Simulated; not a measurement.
Li2HRh2 under compression: one row to predict

The structure comes from a proposed guess, relaxed at this level; another structure or a mixture of phases may lie lower.

Theory: DFT PBE, scalar-relativistic, plane waves, PAW. Cutoff 420 eV, Γ-centred 12×12×4 mesh (5-atom cell), Gaussian smearing of 0.10 eV, no spin polarisation.

```
Li H Rh
1.0
     2.69787    0.00000    0.00000
    -1.34894    2.33643    0.00000
     0.00000    0.00000    9.05148
Li H Rh
2 1 2
Cartesian
  1.3489 0.7788 7.8807
  0.0000 1.5576 1.1707
  0.0000 0.0000 0.0000
  1.3489 0.7788 3.4360
  0.0000 1.5576 5.6155
```

The cell was set to several volumes, with shape and atoms relaxed at each where symmetry leaves them free. Pressure is positive in compression, and energies count from the lowest row. No row has a gap on its mesh.

```tsv
row	V (Å³/atom)	P (GPa)	ΔE (meV/atom)
1	10.042	15.82	60.1
2	10.384	10.87	31.8
3	10.726	?	?
4	11.069	3.03	3.0
5	11.411	0.00	0.0
6	11.753	-2.66	3.0
7	12.096	-4.85	11.2
8	12.552	-7.26	28.7
```

Problem. Find B = −V·ΔP/ΔV from rows 4 and 6 and from rows 1 and 2, and from the two its slope B′ and its value B0 at zero pressure.

Solution. Rows 4 and 6 give −(11.069 + 11.753)/2 × (-2.66 − (3.03))/(11.753 − 11.069) = 94.9 GPa at a mean pressure of 0.18 GPa. Rows 1 and 2 give −(10.042 + 10.384)/2 × (10.87 − (15.82))/(10.384 − 10.042) = 147.8 GPa at a mean pressure of 13.34 GPa. So B′ = (147.8 − 94.9)/(13.34 − (0.18)) = 4.02 and B0 = 94.9 − 4.02 × (0.18) = 94.2 GPa. A third-order Birch–Murnaghan fit to all the energies gives B0 = 94.4 GPa and B′ = 4.4.

Problem. Estimate the pressure and energy of row 3.

Solution. From row 5, V0 = 11.411 × (1 + (0.00)/94.2) = 11.411 Å³/atom. Murnaghan's form P = (B0/B′)·[(V0/V)^B′ − 1] gives (94.2/4.02) × [(11.411/10.726)^4.02 − 1] = 6.62 GPa; the computed pressure is 6.64 GPa, so the estimate is off by -0.02 GPa. The work of compression from row 4, with the mean of the two pressures, gives ΔE = 3.0 + (6.62 + 3.03)/2 × (11.069 − 10.726)/160.2 × 1000 = 13.3 meV/atom (1 eV/Å³ = 160.2 GPa); the computed value is 13.2 meV/atom.

All volumes keep the k mesh of the relaxed cell. A later test with randomly moved atoms came back to the same energy, though modes that don't fit the test's cell weren't probed.

Wall times with 5 atoms in the input, where recorded: PBE cell relaxation (2 runs), 6.9 to 32 s each; PBE fixed-volume relaxation (7 runs), 23 to 41 s each. They ran on one thread of AMD EPYC 7R43 (Zen 3). Launch command: `dft run input.yaml --threads 1 --pin off --max-ram 2560MiB --backend cpu --events-out ev --progress --plain --runs-dir out`. This isn't a like-for-like benchmark. The hosts were shared, and the program was a development build.
